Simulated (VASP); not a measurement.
# Settings for ZnS: relaxation of the cell

ZnS, P1 (no. 1), 2 atoms in the cell. LDA, relaxation of the cell; PAW potentials Zn, S (LDA set). VASP 6.6.1.

Wanted: cell lengths a, b, c within 0.2 %; volume within 0.4 %.

Cell lengths a, b, c: deviations are given in % of the longest one.

The series start from Relaxations run in a row: 2; Cutoff ENCUT (eV): 400; Force threshold EDIFFG (eV/Å): -0.01; Relaxation method: conjugate gradient, POTIM 0.5; Precision mode: Accurate. Each series keeps the choices made before it, and each single choice may use up half of a tolerance. Times cover all steps of a run.

## Relaxations run in a row

| Relaxations run in a row | Cell lengths a, b, c, largest deviation against the largest value | Volume (Å³/atom) | Time (s) |
|---|---|---|---|
| 1 | 0.052 % | 18.61 | 79 |
| 2 | 0 % | 18.58 | 103 |
| 3 (reference) | 0 % | 18.58 | 116 |

Chosen: 1, the loosest value from which every tighter one stays within half of the tolerance.

## Cutoff ENCUT (eV)

| Cutoff ENCUT (eV) | Cell lengths a, b, c, largest deviation against the largest value | Volume (Å³/atom) | Time (s) |
|---|---|---|---|
| 250 | 0.51 % | 18.38 | 44 |
| 300 | 0.07 % | 18.6 | 47 |
| 350 | 0.11 % | 18.57 | 58 |
| 400 | 0.053 % | 18.61 | 79 |
| 450 | 0.0037 % | 18.63 | 102 |
| 500 | 0.0027 % | 18.63 | 129 |
| 550 (reference) | 0 % | 18.63 | 121 |

Chosen: 400.

## Force threshold EDIFFG (eV/Å)

| Force threshold EDIFFG (eV/Å) | Cell lengths a, b, c, largest deviation against the largest value | Volume (Å³/atom) |
|---|---|---|
| -0.05 | 0.46 % | 18.62 |
| -0.02 | 0.013 % | 18.61 |
| -0.01 | 0.013 % | 18.61 |
| -0.005 | 0.013 % | 18.61 |
| -0.002 (reference) | 0 % | 18.61 |

Chosen: -0.02.

The chosen run and the next tighter one took the same steps, so the threshold itself isn't tested here.

## Relaxation method

| Relaxation method | Cell lengths a, b, c, largest deviation against the largest value | Volume (Å³/atom) |
|---|---|---|
| conjugate gradient, POTIM 0.5 | 0 % | 18.61 |
| conjugate gradient, POTIM 0.2 | 0.031 % | 18.62 |
| conjugate gradient, POTIM 1.0 | 0.013 % | 18.61 |
| quasi-Newton, POTIM 0.5 | 0.033 % | 18.6 |
| quasi-Newton, POTIM 0.5, at least 5 electronic steps | 0.033 % | 18.6 |
| velocity quench, POTIM 0.1 | 0.097 % | 18.59 |

Chosen: conjugate gradient, POTIM 0.5.

## Precision mode

| Precision mode | Cell lengths a, b, c, largest deviation against the largest value | Volume (Å³/atom) |
|---|---|---|
| Accurate | 0 % | 18.61 |
| Normal | 0.0056 % | 18.61 |
| High | 0.0027 % | 18.61 |

Chosen: Accurate.

## All choices together

| Input | Cell lengths a, b, c, largest deviation against the largest value | Volume (Å³/atom) |
|---|---|---|
| the program's own cutoff and thresholds (naive) | 0.58 % | 18.37 |
| chosen settings | 0.069 % | 18.61 |
| reference settings throughout | 0 % | 18.63 |

The tolerance is met.

Values of the reference run: Cell lengths a, b, c: 3.75, 3.749, 3.749 Å.

## The input

INCAR.step1:
```
SYSTEM = ZnS
PREC = Accurate
ENCUT = 400
EDIFF = 1E-7
ISMEAR = 0
SIGMA = 0.05
LREAL = .False.
LASPH = .True.
NELM = 100
ALGO = Normal
LWAVE = .False.
LCHARG = .False.
GGA = CA
IBRION = 2
NSW = 80
ISIF = 3
EDIFFG = -0.02
POTIM = 0.5
ISYM = 0
KPAR = 4
```

INCAR.step2, as INCAR.step1 but for:
```
- IBRION = 2
- NSW = 80
- ISIF = 3
- EDIFFG = -0.02
- POTIM = 0.5
+ NSW = 0
+ ISIF = 2
```

KPOINTS:
```
k-points
0
Gamma
  6 6 6
```

POSCAR.step1:
```
ZnS
1.0
   -0.0113740000      2.8019090000      2.7840310000
    2.7630050000      0.0090250000      2.7636330000
    2.7584590000      2.7769650000      0.0135710000
Zn S
1 1
Direct
    0.7440760000      0.7551810000      0.7553880000
    0.0059240000     -0.0051810000     -0.0053880000
```

POSCAR.step2:
```
ZnS
1.0
   -0.0000588181      2.6516165677      2.6499608663
    2.6487333669      0.0002331703      2.6495478545
    2.6486276780      2.6511500979      0.0003823468
Zn S
1 1
Direct
    0.7499359620      0.7500526590      0.7500728903
    0.0000640380      0.9999473410      0.9999271097
```

Commands (each step's output is kept before the next begins):
```
cat potpaw_LDA.64/Zn/POTCAR potpaw_LDA.64/S/POTCAR > POTCAR
cp INCAR.step1 INCAR
cp POSCAR.step1 POSCAR
mpirun -np 4 vasp_std > vasp.out
# POSCAR: the CONTCAR of the step before
cp INCAR.step2 INCAR
cp POSCAR.step2 POSCAR
mpirun -np 4 vasp_std > vasp.out
```

Limits: the start was distorted on purpose (volume up by 6 %, random strain, atoms moved at random), so the space group given is the start's and not the crystal's.

The chosen input took VASP 6.6.1 72 s on 4 cores (Intel Xeon Platinum 8375C @ 2.90GHz (Ice Lake)), a shared host.

## An input that fails: cell relaxed at a low cutoff (with PREC = Low)

It runs to its end, but against the unchanged starting input it is off by 1.3 % in the cell lengths a, b, c, 3.7 % in the volume.

Changes against the starting input:
```
(all steps)
- PREC = Accurate
- ENCUT = 400
+ PREC = Low
+ ENCUT = 250
(POSCAR.step3)
-   -0.0000065872      2.6500872213      2.6487095519
-    2.6476684177      0.0002418158      2.6483401324
-    2.6475938337      2.6496954239      0.0003598980
+   -0.0003793404      2.6211912717      2.6169215454
+    2.6133983583      0.0017053559      2.6147224297
+    2.6128276287      2.6184594685      0.0023120461
-    0.7499487342      0.7500386834      0.7500566790
-    0.0000512658      0.9999613166      0.9999433210
+    0.7496982385      0.7501744035      0.7502917368
+    0.0003017615      0.9998255965      0.9997082632
```
